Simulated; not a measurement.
Method: DFT PBE, scalar-relativistic, plane waves, PAW. All cells share a 420 eV cutoff and Γ-centred k meshes spaced at most about 0.3 Å⁻¹ (about 0.25 or finer for metals, 2π included). Spin is collinear.

These are static total energies at zero pressure.

Two relaxed structures of Al2CrN3:

A. (parallel moments up to 1.7 μB)

```yaml
crystal:
  lattice:
    - [3.10856, 0.00000, 0.00000]
    - [-1.55428, 2.69209, 0.00000]
    - [0.00000, 0.00000, 7.71253]
  atoms:
    - { symbol: Al, position: [0.00000, 0.00000, 0.99971] }
    - { symbol: Al, position: [0.66667, 0.33333, 0.32867] }
    - { symbol: Cr, position: [0.33333, 0.66667, 0.66871] }
    - { symbol: N, position: [0.33333, 0.66667, 0.92405] }
    - { symbol: N, position: [0.66667, 0.33333, 0.57949] }
    - { symbol: N, position: [0.00000, 0.00000, 0.24936] }
```

B. (parallel moments up to 2.4 μB)

```yaml
crystal:
  lattice:
    - [2.90956, 0.00000, 0.00000]
    - [-1.45478, 2.51975, 0.00000]
    - [0.00000, 0.00000, 7.12884]
  atoms:
    - { symbol: Al, position: [0.33333, 0.66667, 0.16511] }
    - { symbol: Al, position: [0.66667, 0.33333, 0.83489] }
    - { symbol: Cr, position: [0.00000, 0.00000, 0.50000] }
    - { symbol: N, position: [0.66667, 0.33333, 0.32608] }
    - { symbol: N, position: [0.33333, 0.66667, 0.67392] }
    - { symbol: N, position: [0.00000, 0.00000, 0.00000] }
```

Task: Which is lower in energy, and by how much?

Result: A is lower, by 53 meV/atom. A has Al and Cr ordered on zinc blende sites, space group P3m1 (No. 156), 10.8 Å³/atom and no gap on its mesh; B has Al and Cr ordered on rock salt sites, space group P-3m1 (No. 164), 8.7 Å³/atom and no gap. Counting N atoms around Al and Cr (those within 1.25 times the shortest such distance or 1.15 times the sum of covalent radii, 1.27 where that leaves under three), A has Al 4, Cr 4 and B has Al 6, Cr 6. The lower one is the more open, so pressure narrows the difference. Both come from invented guesses.

Another magnetic order may lie lower. Cells relaxed within their symmetry can be saddle points.
